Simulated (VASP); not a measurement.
# NiO: core levels, initial state

NiO, Fm-3m (no. 225), 2 atoms in the cell. PBE, core levels, initial state; PAW potentials Ni, O (PBE set).

## Input

INCAR:
```
  ALGO = Normal
  EDIFF = 1E-7
  ENCUT = 600
  GGA = PE
  ICORELEVEL = 1
  ISMEAR = 0
  ISPIN = 2
  KPAR = 2
  LASPH = True
  LCHARG = False
  LMAXMIX = 4
  LORBIT = 11
  LREAL = False
  LWAVE = False
  MAGMOM = 1 0
  NELM = 120
  PREC = Accurate
  SIGMA = 0.02
```

KPOINTS:
```
k-points
0
Gamma
  6 6 6
```

POSCAR:
```
NiO
1.0
    0.0000000000      2.0859016414      2.0859016414
    2.0859016414      0.0000000000      2.0859016414
    2.0859016414      2.0859016414      0.0000000000
Ni O
1 1
Direct
    0.0000000000      0.0000000000      0.0000000000
    0.5000000000      0.5000000000      0.5000000000
```

Commands:
```
cat potpaw_PBE.64/Ni/POTCAR potpaw_PBE.64/O/POTCAR > POTCAR
mpirun -np 2 vasp_std > vasp.out
```

## Result

Core levels:

| Atoms | Below the reference (eV) | Shift (eV) |
|---|---|---|
| Ni1 | 837.23 | 0.00 |
| O1 | 506.82 | 0.00 |

Levels are counted from the Fermi level; shells: Ni 2p, O 1s.

Limits: Levels are depths of Ni 2p, O 1s below the Fermi level; the run is of a ferromagnetic state, which has no gap here; the crystal's own order may differ.

VASP 6.6.1 took 7.9 s on 2 cores (Intel Xeon 6975P-C (Granite Rapids)), a shared host.
